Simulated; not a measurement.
# A defect in a wire: Pd wire along [110], 3 atoms a period, Sn in place of one Pd

Wanted: the relaxed defect and the transmission past it, beside the channels of the perfect wire.

Program: an electronic-structure code. Level of theory: DFT PBE, plane waves, PAW; relaxation of a wire's period, in the first sound run; inputs show where later runs differ. Results are calculated unless marked as measured.

### Step 1. The starting structure

The cell holds 3 atoms: 3 Pd. Its edges and angles: a = 8.770 Å, b = 9.586 Å, c = 2.786 Å, α = 90.0°, β = 90.0°, γ = 90.0°. Vacuum lies along a and b. The structure's axis is c.

Coordinates:

```cif
data_structure
_symmetry_space_group_name_H-M 'P 1'
_symmetry_Int_Tables_number 1
_cell_length_a 8.7700
_cell_length_b 9.5860
_cell_length_c 2.7860
_cell_angle_alpha 90.000
_cell_angle_beta 90.000
_cell_angle_gamma 90.000
_cell_volume 234.22
loop_
_atom_site_label
_atom_site_type_symbol
_atom_site_fract_x
_atom_site_fract_y
_atom_site_fract_z
_atom_site_occupancy
Pd1 Pd 0.38769 0.64532 0.00000 1
Pd2 Pd 0.38769 0.35468 0.00000 1
Pd3 Pd 0.61231 0.50000 0.50000 1
```

### Step 2. The relaxed wire

Band widths follow the bond lengths, so the wire is relaxed first. The atoms and the third cell vector are free; the box across stays fixed as vacuum. Moments are seeded so that a magnetic state can form if it lies lower. A Fermi-Dirac smearing is set since the result may be a metal. The pressure printed is a third of the stress's trace over the whole box, vacuum included; only the stress along the axis is relaxed.

Input file input.yaml:

```yaml
crystal:
  lattice:
    - [8.77, 0.0, 0.0]
    - [0.0, 9.586, 0.0]
    - [0.0, 0.0, 2.7860007179]
  atoms:
    - { symbol: Pd, position: [0.387685291, 0.645316161, 0.0], spin: 0.48 }
    - { symbol: Pd, position: [0.387685291, 0.354683914, 0.0], spin: 0.48 }
    - { symbol: Pd, position: [0.612314709, 0.500000037, 0.5], spin: 0.48 }
magnetization:
  spin_polarized: true
kpoints:
  mp_grid: { grid: [1, 1, 29] }
scf:
  occupations: { method: fermi_dirac, width: 0.05 }
hamiltonian:
  xc: pbe
relax:
  cell: { fix: [a, b, alpha, beta, gamma] }
  max_steps: 60
```

Command:

```
> dft run input.yaml --threads 8 --pin off --max-ram 16384MiB --backend cpu --events-out ev --progress --plain --runs-dir out
```

Numbers of over 12 decimals in the logs are rounded to 6 here.

Log:

```text
Engine: dft, aarch64-unknown-linux-gnu
Pseudopotentials: kind: paw
Pseudopotential: Pd, paw, valence charge 18, recommended cutoff 420 eV (normal), Pd.paw
Functional definition: PBE
  parameter kappa = 0.804
  parameter beta = 0.066725
  exchange = pbe_x(kappa = kappa, mu = beta*pi^2/3)
  correlation = pbe_c(beta = beta)
Crystal: 3 atoms, lattice volume = 234.217 Å³
Basis set: ecut = 420 eV, 4625 PW (Γ), exchange–correlation on 120×144×40 points (8 copies of the dense FFT grid, shifted against one another)
Bands: 34, of which v1, the nominal top of the filled ones, is band 27 counted from 1 (26 counted from 0)
Symmetry: 4 space group operations
Space group: Pmm2 (ITA 25), of the structure as read, at distance tolerance 6.2e-5 Å
Magnetic group: BNS 25.57 (UNI 155), of the structure as read, at distance tolerance 6.2e-5 Å
k-points: 15 of 29
Non-local potential: Pd, projectors of the file, l = 0: 2, l = 1: 2, l = 2: 2, l = 3: 1
PAW form: soft (Blöchl's): semilocal exchange-correlation on the pseudo side does not see the compensation charge
PAW one-centre angular grid: Pd, 590 points (default); XC on 64 Gauss nodes
Initial density: superposition of atomic densities (neutral atoms: chi_scale 0, normalization atom)
Starting moments: Σ|m| = 1.44 μB on 3 of 3 sites
Initial wavefunctions: pseudopotential atomic-orbital guess
Functional: x = pbe(κ = 0.804, μ = 0.219515), c = pbe(β = 0.066725)
SCF iter   1: F=—  HF=-20916.573125 eV  |F-HF|=—  |Δ(HF+E_count)|=         —  Δρ=3.72e-2 (↑3.72e-2 ↓2.92e-2)  dr2=1.22e1  dr2_m=8.12e-2  M=0.990 μB ∫|m|=1.021 μB  β_m=0.30  ethr=3.10e-3  ⟨swp⟩=6.2  Hψ=4350  notcnv=0
preconditioner: auto → LDOS  [metal: Δε(μ)=0.017 eV  Ē_g=4.478 eV  σ=0.050 eV  W_gap=0.09  n_scr=30 (ndim 8)  ℏωp=13.3 eV  f_vac=0.670  D(μ)=7.69/eV (n_scr^D=50)]
spin=Collinear: LDOS preconditioning applied to the charge; magnetization (m = ρ↑ − ρ↓) channel mixes plain (no charge-response kernel on spin).
SCF iter   2: F=—  HF=-20914.750905 eV  |F-HF|=—  |Δ(HF+E_count)|=    1.82e0  Δρ=1.77e-2 (↑1.77e-2 ↓1.37e-2)  dr2=2.80e0  dr2_m=4.96e-2  M=0.894 μB ∫|m|=0.952 μB  β_m=0.30  ethr=3.10e-3  ⟨swp⟩=2.0  Hψ=1895  notcnv=0  defer=25
SCF iter   3: F=—  HF=-20914.315646 eV  |F-HF|=—  |Δ(HF+E_count)|=   4.35e-1  Δρ=7.15e-3 (↑6.59e-3 ↓7.15e-3)  dr2=4.68e-1  dr2_m=2.61e-2  M=0.887 μB ∫|m|=0.958 μB  β_m=0.30  ethr=3.10e-3  ⟨swp⟩=2.0  Hψ=1712  notcnv=0  defer=25
SCF iter   4: F=—  HF=-20914.267437 eV  |F-HF|=—  |Δ(HF+E_count)|=   4.82e-2  Δρ=3.50e-3 (↑2.75e-3 ↓3.50e-3)  dr2=3.36e-2  dr2_m=1.27e-2  M=0.916 μB ∫|m|=0.981 μB  β_m=1.00  ethr=8.66e-4  ⟨swp⟩=2.5  Hψ=1543  notcnv=0  defer=27
SCF iter   5: F=—  HF=-20914.280928 eV  |F-HF|=—  |Δ(HF+E_count)|=   1.35e-2  Δρ=1.27e-3 (↑9.95e-4 ↓1.27e-3)  dr2=1.35e-2  dr2_m=5.03e-4  M=0.902 μB ∫|m|=0.978 μB  β_m=0.30  ethr=6.22e-5  ⟨swp⟩=2.2  Hψ=1662  notcnv=0  defer=26
SCF iter   6: F=—  HF=-20914.286328 eV  |F-HF|=—  |Δ(HF+E_count)|=   5.40e-3  Δρ=7.30e-4 (↑7.30e-4 ↓6.89e-4)  dr2=2.01e-3  dr2_m=3.77e-4  M=0.897 μB ∫|m|=0.971 μB  β_m=0.30  ethr=2.49e-5  ⟨swp⟩=2.6  Hψ=1500  notcnv=0  defer=26
Mixer restart at iter 6: flushing history
spin-set hold released at iteration 6 (site moments contracting): the magnetisation degrees of freedom join the quasi-Newton model from the next iteration; the mixer history was flushed
SCF iter   7: F=—  HF=-20914.287005 eV  |F-HF|=—  |Δ(HF+E_count)|=   6.76e-4  Δρ=5.38e-4 (↑5.21e-4 ↓5.38e-4)  dr2=9.68e-4  dr2_m=2.86e-4  M=0.896 μB ∫|m|=0.969 μB  β_m=0.65  ethr=3.72e-6  ⟨swp⟩=1.1  Hψ=996  notcnv=0  defer=26
SCF iter   8: F=—  HF=-20914.288102 eV  |F-HF|=—  |Δ(HF+E_count)|=   1.10e-3  Δρ=2.03e-4 (↑2.03e-4 ↓1.88e-4)  dr2=1.16e-4  dr2_m=6.28e-5  M=0.888 μB ∫|m|=0.959 μB  β_m=0.70  ethr=1.79e-6  ⟨swp⟩=2.2  Hψ=1613  notcnv=0  defer=26
SCF iter   9: F=—  HF=-20914.288139 eV  |F-HF|=—  |Δ(HF+E_count)|=   3.72e-5  Δρ=9.30e-5 (↑8.74e-5 ↓9.30e-5)  dr2=2.15e-5  dr2_m=1.42e-5  M=0.885 μB ∫|m|=0.955 μB  β_m=0.85  ethr=2.15e-7  ⟨swp⟩=2.2  Hψ=1525  notcnv=0  defer=26
SCF iter  10: F=—  HF=-20914.287943 eV  |F-HF|=—  |Δ(HF+E_count)|=   1.96e-4  Δρ=4.25e-5 (↑2.28e-5 ↓4.25e-5)  dr2=8.77e-6  dr2_m=1.08e-6  M=0.882 μB ∫|m|=0.951 μB  β_m=0.74  ethr=3.98e-8  ⟨swp⟩=2.4  Hψ=1560  notcnv=0  defer=26
SCF iter  11: F=—  HF=-20914.287941 eV  |F-HF|=—  |Δ(HF+E_count)|=   1.48e-6  Δρ=2.50e-5 (↑2.50e-5 ↓1.62e-5)  dr2=9.64e-7  dr2_m=7.46e-7  M=0.881 μB ∫|m|=0.950 μB  β_m=0.77  ethr=1.62e-8  ⟨swp⟩=2.0  Hψ=1452  notcnv=0  defer=26
SCF iter  12: F=—  HF=-20914.287942 eV  |F-HF|=—  |Δ(HF+E_count)|=   4.63e-7  Δρ=1.77e-5 (↑1.58e-5 ↓1.77e-5)  dr2=2.11e-7  dr2_m=5.03e-7  M=0.879 μB ∫|m|=0.948 μB  β_m=0.89  ethr=1.78e-9  ⟨swp⟩=2.1  Hψ=1627  notcnv=0  defer=26
SCF iter  13: F=—  HF=-20914.287942 eV  |F-HF|=—  |Δ(HF+E_count)|=   3.40e-7  Δρ=1.30e-5 (↑1.30e-5 ↓9.24e-6)  dr2=1.37e-7  dr2_m=2.50e-7  M=0.878 μB ∫|m|=0.947 μB  β_m=0.94  ethr=1.85e-10  ⟨swp⟩=4.1  Hψ=3235  notcnv=0
SCF iter  14: F=—  HF=-20914.287942 eV  |F-HF|=—  |Δ(HF+E_count)|=   3.47e-7  Δρ=7.82e-6 (↑7.82e-6 ↓6.34e-6)  dr2=2.82e-7  dr2_m=6.94e-8  M=0.876 μB ∫|m|=0.945 μB  β_m=0.90  ethr=1.85e-10  ⟨swp⟩=4.2  Hψ=3250  notcnv=0
SCF iter  15: F=—  HF=-20914.287942 eV  |F-HF|=—  |Δ(HF+E_count)|=   1.84e-8  Δρ=4.91e-6 (↑4.31e-6 ↓4.91e-6)  dr2=5.92e-8  dr2_m=2.45e-8  M=0.875 μB ∫|m|=0.944 μB  β_m=0.79  ethr=1.85e-10  ⟨swp⟩=2.1  Hψ=3686  notcnv=0
SCF iter  16: F=—  HF=-20914.287942 eV  |F-HF|=—  |Δ(HF+E_count)|=  4.91e-10  Δρ=1.45e-6 (↑1.45e-6 ↓1.24e-6)  dr2=7.22e-9  dr2_m=2.44e-9  M=0.874 μB ∫|m|=0.943 μB  β_m=0.81  ethr=1.10e-10  ⟨swp⟩=4.0  Hψ=3159  notcnv=0
SCF iter  17: F=—  HF=-20914.287942 eV  |F-HF|=—  |Δ(HF+E_count)|=   1.14e-9  Δρ=8.23e-7 (↑5.43e-7 ↓8.23e-7)  dr2=8.09e-10  dr2_m=8.52e-10  M=0.874 μB ∫|m|=0.943 μB  β_m=0.90  ethr=1.34e-11  ⟨swp⟩=3.0  Hψ=2408  notcnv=0
SCF iter  18: F=-20914.287942 eV  HF=-20914.287942 eV  |F-HF|=5.02e-10  |Δ(HF+E_count)|=  9.75e-10  Δρ=5.80e-7 (↑5.80e-7 ↓4.63e-7)  dr2=8.05e-10  dr2_m=2.60e-10  M=0.874 μB ∫|m|=0.943 μB  ethr=1.50e-12  ⟨swp⟩=2.7  Hψ=2119  notcnv=0
SCF 1 converged in 18 iterations: F = -20914.287942 eV  dr2 = 8.05e-10
  greatest PAW one-centre occupation: 1.000 electrons in one spin orbital (limit 2), on the Pd atom at site 1 (counted from 0), in its partial waves of l = 0
relax step   1: F+E_penalty+E_count = -20914.28794244 eV  Δ(F+E_penalty+E_count) = +0.000e0 eV  max|allowed force component| = 9.783e-1 eV/Å  Δτ_max = 0.0000 Å  P = -2.198 GPa  Ω = 234.217 Å³  fix = [a, b, alpha, beta, gamma]  reactions: a -1.220, b -1.894 GPa  (18 SCF iters, dr2 threshold 1.00e-7 eV, accepted)
[...]
WARN: the starting moments were not kept: the SCF closed with an absolute magnetisation of 1.7e-4 μB, where they sum to 1.44 μB in size (3 sites). That is at most 0.1 of that sum. Measured as dr2_m measures the in/out step, that magnetisation stands 8.2e-9 eV from none, at or under the dr2_threshold of 3.0e-7 eV: it is no larger than a step whose dr2_m would equal this threshold. The system may hold no moment; this S [...]
SCF 3 converged in 21 iterations: F = -20914.572448 eV  dr2 = 2.12e-10
  greatest PAW one-centre occupation: 0.999 electrons in one spin orbital (limit 2), on the Pd atom at site 1 (counted from 0), in its partial waves of l = 0
relax step   3: F+E_penalty+E_count = -20914.57244766 eV  Δ(F+E_penalty+E_count) = -2.024e-1 eV  max|allowed force component| = 3.025e-1 eV/Å  Δτ_max = 0.1212 Å  P = -0.697 GPa  Ω = 222.327 Å³  energy of the carried Pulay correction = +9.659e-4 eV  fix = [a, b, alpha, beta, gamma]  reactions: a -0.295, b -0.590 GPa  (21 SCF iters, dr2 threshold 3.00e-7 eV, accepted)
[...]
relax step   4: F+E_penalty+E_count = -20914.59548838 eV  Δ(F+E_penalty+E_count) = -2.304e-2 eV  max|allowed force component| = 4.903e-2 eV/Å  Δτ_max = 0.0250 Å  P = -0.134 GPa  Ω = 219.120 Å³  energy of the carried Pulay correction = +1.235e-3 eV  fix = [a, b, alpha, beta, gamma]  reactions: a -0.080, b -0.088 GPa  (15 SCF iters, dr2 threshold 3.00e-7 eV, accepted)
[...]
relax step   5: F+E_penalty+E_count = -20914.59703393 eV  Δ(F+E_penalty+E_count) = -1.546e-3 eV  max|allowed force component| = 4.734e-3 eV/Å  Δτ_max = 0.0128 Å  P = -0.052 GPa  Ω = 218.089 Å³  energy of the carried Pulay correction = +1.322e-3 eV  fix = [a, b, alpha, beta, gamma]  reactions: a -0.155, b -0.016 GPa  (14 SCF iters, dr2 threshold 1.50e-7 eV, accepted)
Basis set: ecut = 420 eV, 4297 PW (Γ), exchange–correlation on 120×144×36 points (8 copies of the dense FFT grid, shifted against one another)
Initial wavefunctions: pseudopotential atomic-orbital guess (no wavefunctions were taken with the density)
iter 1 solved again at ethr=6.75e-7 eV; its pass at ethr=3.10e-3 eV (dr2=3.65e-4 eV) is discarded
SCF iter   1: F=—  HF=-20914.594431 eV  |F-HF|=—  |Δ(HF+E_count)|=         —  Δρ=7.97e-5 (↑7.97e-5 ↓7.97e-5)  dr2=9.43e-6  dr2_m=2.20e-11  M=0.000 μB ∫|m|=0.000 μB  β_m=0.30  ethr=6.75e-7  ⟨swp⟩=3.3  Hψ=7154  notcnv=0
preconditioner: auto → LDOS  [metal: Δε(μ)=0.028 eV  Ē_g=5.782 eV  σ=0.050 eV  W_gap=0.14  n_scr=32 (ndim 8)  ℏωp=13.8 eV  f_vac=0.662  D(μ)=5.64/eV (n_scr^D=32)]
spin=Collinear: LDOS preconditioning applied to the charge; magnetization (m = ρ↑ − ρ↓) channel mixes plain (no charge-response kernel on spin).
SCF iter   2: F=—  HF=-20914.594432 eV  |F-HF|=—  |Δ(HF+E_count)|=   1.05e-6  Δρ=5.06e-5 (↑5.06e-5 ↓5.06e-5)  dr2=3.43e-6  dr2_m=1.86e-11  M=0.000 μB ∫|m|=0.000 μB  β_m=0.52  ethr=1.75e-8  ⟨swp⟩=2.0  Hψ=1440  notcnv=0
SCF iter   3: F=—  HF=-20914.594510 eV  |F-HF|=—  |Δ(HF+E_count)|=   7.75e-5  Δρ=1.06e-5 (↑1.06e-5 ↓1.06e-5)  dr2=1.68e-7  dr2_m=8.37e-12  M=0.000 μB ∫|m|=0.000 μB  β_m=0.57  ethr=6.35e-9  ⟨swp⟩=2.7  Hψ=1932  notcnv=0
SCF iter   4: F=—  HF=-20914.594510 eV  |F-HF|=—  |Δ(HF+E_count)|=   3.67e-7  Δρ=2.45e-6 (↑2.45e-6 ↓2.42e-6)  dr2=2.58e-8  dr2_m=4.91e-12  M=0.000 μB ∫|m|=0.000 μB  β_m=0.55  ethr=3.12e-10  ⟨swp⟩=2.9  Hψ=1882  notcnv=0
SCF iter   5: F=—  HF=-20914.594510 eV  |F-HF|=—  |Δ(HF+E_count)|=   2.47e-8  Δρ=9.88e-7 (↑9.88e-7 ↓9.71e-7)  dr2=5.44e-9  dr2_m=3.71e-12  M=0.000 μB ∫|m|=0.000 μB  β_m=0.57  ethr=4.78e-11  ⟨swp⟩=2.0  Hψ=1476  notcnv=0
SCF iter   6: F=—  HF=-20914.594510 eV  |F-HF|=—  |Δ(HF+E_count)|=   5.51e-9  Δρ=4.08e-7 (↑4.08e-7 ↓3.88e-7)  dr2=1.06e-9  dr2_m=2.64e-12  M=0.000 μB ∫|m|=0.000 μB  β_m=0.62  ethr=1.01e-11  ⟨swp⟩=2.0  Hψ=1472  notcnv=0
SCF iter   7: F=—  HF=-20914.594510 eV  |F-HF|=—  |Δ(HF+E_count)|=   1.89e-8  Δρ=1.11e-7 (↑1.11e-7 ↓8.25e-8)  dr2=1.57e-10  dr2_m=1.79e-12  M=0.000 μB ∫|m|=0.000 μB  β_m=0.62  ethr=1.96e-12  ⟨swp⟩=2.0  Hψ=1374  notcnv=0
SCF iter   8: F=-20914.594510 eV  HF=-20914.594510 eV  |F-HF|=1.46e-11  |Δ(HF+E_count)|=  1.53e-10  Δρ=4.35e-8 (↑4.35e-8 ↓4.03e-8)  dr2=1.65e-11  dr2_m=1.26e-12  M=0.000 μB ∫|m|=0.000 μB  ethr=1.00e-12  ⟨swp⟩=6.0  Hψ=4397  notcnv=0
the starting moments were not kept: the SCF closed with an absolute magnetisation of 2.0e-5 μB, where they sum to 1.44 μB in size (3 sites). That is at most 0.1 of that sum.
SCF 6 converged in 8 iterations: F = -20914.594510 eV  dr2 = 1.65e-11
relax step   6: F+E_penalty+E_count = -20914.59451027 eV  Δ(F+E_penalty+E_count) = +2.524e-3 eV  max|allowed force component| = 5.012e-3 eV/Å  Δτ_max = 0.0000 Å  P = -0.043 GPa  Ω = 218.089 Å³  fix = [a, b, alpha, beta, gamma]  reactions: a -0.152, b -0.011 GPa  stress off target by 3.39e-2 GPa on what of the cell is left free  SCF on the basis re-selected at this cell (its energy is not comparable with the rows above)  (8 SCF iters)
basis re-selected at this cell: Δ(F+E_penalty+E_count) = +2.524e-3 eV, ΔP = +0.009 GPa vs the last step (what re-selecting the basis moved, of the pressure what is left beyond the Pulay correction that the steps carried, after the strain that the cell walked since its last selection, with what the two solves' SCF thresholds leave and, on support functions, any second-order correction that the steps lacked; it is no measure of the basis error at this ecutwfc). The dense FFT grid was sized anew with the basis: this SCF ran on 60×72×18 points, the steps before it on 60×72×20, so part of this shift can come from that change (see relax.cell in the input reference). [rest of the remark cut]
SCF converged after 8 iterations
Magnetization: 0.0000 μB (27.0000 up, 27.0000 down)
Absolute magnetization: 0.0000 μB (∫|ρ↑−ρ↓|, with the PAW one-centre terms)
Spin contamination: 0.0000 ħ² per cell (⟨S²⟩ above its minimum at these occupations)
Per-site moments (μB) at R_I (Å): [(6.5080846482363245e-6, 1.065030), (6.508084648162262e-6, 1.065030), (4.886948029639257e-6, 1.070089)]
Free energy (F): -20914.594510 eV
Harris-Foulkes:  -20914.594510 eV  (|F-HF|=1.46e-11)
Internal energy: -20914.547127 eV  (E = F + TS)
E sigma→0 (E₀):  -20914.570819 eV
Entropy (-TS):   -0.047383 eV (-15.794 meV/atom)
Fermi energy:    0.310737 eV
--- Per-component energies (eV) ---
  E_band       = -1422.352942
  E_kinetic    = 1544.394943
  E_local      = -21590.889163  (includes V_loc(G=0)·N_el)
  E_nonlocal   = 656.501034
  E_hartree    = 9795.242941
  E_xc         = -501.205056
  E_vxc        = -627.826415  (∫ρ·V_xc dr)
  E_paw        = -11254.913927  (= ΣΔE_a)
  E_vpaw       = -995.019764  (= ΣTr[D̂ρ^β])
  E_aug_tail   = 0.000612  (compensation charges beyond the density's cutoff)
  E_ewald      = 436.321489
  E_smearing   = -0.047383  (= −TS)
  E_closure    = 0.000000  (closes the sum)
  Σ components = -20914.594510   (vs F -20914.594510, Δ=0.00e0)
--- Forces (eV/Å), atoms counted from 1 ---
  atom   1  Pd     0.00020174    -0.00501179     0.00000000
  atom   2  Pd     0.00020174     0.00501179     0.00000000
  atom   3  Pd    -0.00040308     0.00000000     0.00000000
  max |Σ_I F_I| component: 4.06e-7 eV/Å
--- Stress (GPa, compression-positive) ---
       -0.151865       0.000000       0.000000
        0.000000      -0.010877       0.000000
        0.000000       0.000000       0.033942
  P = ⅓ Tr σ = -0.0429 GPa (-0.429 kbar)
--- Relaxed structure (5 steps of the walk, 5 accepted, 1 SCFs on fresh bases) ---
  F+E_penalty+E_count = -20914.59451027 eV   max|allowed force component| = 5.012e-3 eV/Å   (the final SCF, on the basis selected at the relaxed cell)
  cell:  # Å, volume = 218.0886 Å³
    - [8.77, 0.0, 0.0]
    - [0.0, 9.586, 0.0]
    - [0.0, 0.0, 2.594155]
  atoms:
    - { symbol: Pd, position: [0.386207, 0.634670, 0.0] }
    - { symbol: Pd, position: [0.386207, 0.365330, 0.0] }
    - { symbol: Pd, position: [0.615272, 0.5, 0.5] }
```

It took 25 s on 8 threads of Arm Neoverse V2, shared host; peak memory 0.75 GiB.

Step by step:

| step | energy less that of the first step (eV) | largest force component (eV/Å) | pressure (GPa) | volume (Å³) |
| --- | --- | --- | --- | --- |
| 1 | 0.0000 | 0.9783 | -2.20 | 234.22 |
| 2 | -0.0822 | 1.8574 | 1.80 | 223.02 |
| 3 | -0.2845 | 0.3025 | -0.70 | 222.33 |
| 4 | -0.3075 | 0.0490 | -0.13 | 219.12 |
| 5 | -0.3091 | 0.0047 | -0.05 | 218.09 |
| 6* | -0.3066 | 0.0050 | -0.04 | 218.09 |

Relaxation steps marked * repeat the geometry before them on a plane-wave basis chosen anew for their cell, so energy and pressure can jump there.

Forces are held to the 4 operations that the run works with; a distortion that breaks them can't arise in this run.

| cell as run | before | after | change |
| --- | --- | --- | --- |
| c (Å) | 2.786 | 2.594 | -6.9 % |

The atoms that moved most (Å, along periodic axes as changes of fractional coordinates times the final cell, across vacuum about the mean position):

| atom | dx | dy | dz | length |
| --- | --- | --- | --- | --- |
| Pd1 | -0.013 | -0.102 | 0.000 | 0.103 |
| Pd2 | -0.013 | 0.102 | 0.000 | 0.103 |
| Pd3 | 0.026 | 0.000 | 0.000 | 0.026 |

Final coordinates:

```xyz
3
Lattice="8.7700 0.0000 0.0000 0.0000 9.5860 0.0000 0.0000 0.0000 2.5942" Properties=species:S:1:pos:R:3
Pd    3.3870    6.0839    0.0000
Pd    3.3870    3.5021    0.0000
Pd    5.3959    4.7930    1.2971
```

Numbers from this step:

```
energy at zero smearing    : -20914.5708 eV
cell length along the wire : 2.594 Å
```

The cell's length comes to 2.594 Å with no moment.

(Part 1 of 3 ends here.)

[Logs are printed without paths, hosts, clocks, repeated set-up lines and the standing remarks that a program may print on its own settings, such as how far it seeks lower states.]

[Hosts, paths, dates, database ids (printed as entryN), source tags and the programs' standing remarks are cut or masked in the printed files.]
